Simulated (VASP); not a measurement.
Results of a VASP single-point calculation on GeSe (strained rocksalt)

POSCAR

```
Ge Se
 1.0000000000000000
     0.0000000000000000    2.8108905653999998    2.7546727541000000
     2.8108905653999998    0.0000000000000000    2.7546727541000000
     2.8108905653999998    2.8108905653999998    0.0000000000000000
 Ge  Se
   1   1
Cartesian
  0.0000000000000000  0.0000000000000000  0.0000000000000000
  2.8108905653999998  2.8108905653999998  2.7546727541000000
```

* gap between bands v and c: -0.01 eV (bands overlap: a metal)
* least direct gap: 0.00 eV

Band v is the last that the valence electrons fill when counted band by band, and c is the next. Levels in eV from the top of v:

```
point    v−1      v     c   c+1
    Γ  -2.35  -2.35  3.89  3.89
    X  -4.45  -4.17  2.70  5.42
    K  -3.83  -3.26  3.50  3.57
    L  -2.17  -0.05  0.17  0.50
    W  -5.69  -1.06  1.03  5.43
```

Q: Which of these levels of theory gave these results?
A. PBE0
B. PBEsol
C. PBE with spin–orbit coupling
D. r²SCAN
E. PBE
F. LDA
G. HSE06

A: E.

The INCAR was:

```
ISMEAR = -1
NBANDS = 17
LCHARG = .FALSE.
LREAL = .FALSE.
LASPH = .TRUE.
EDIFF = 1E-7
NSW = 0
LWAVE = .FALSE.
PREC = Accurate
GGA = PE
ISIF = 2
SIGMA = 0.02
NELM = 120
ENCUT = 520
IBRION = -1
```

The PBE single point behind this (2 atoms in its input) took 38 s on one MPI rank of Intel Xeon Platinum 8488C. The command was `mpirun -np 1 vasp_std`. The host was shared with other jobs, which can slow a run.
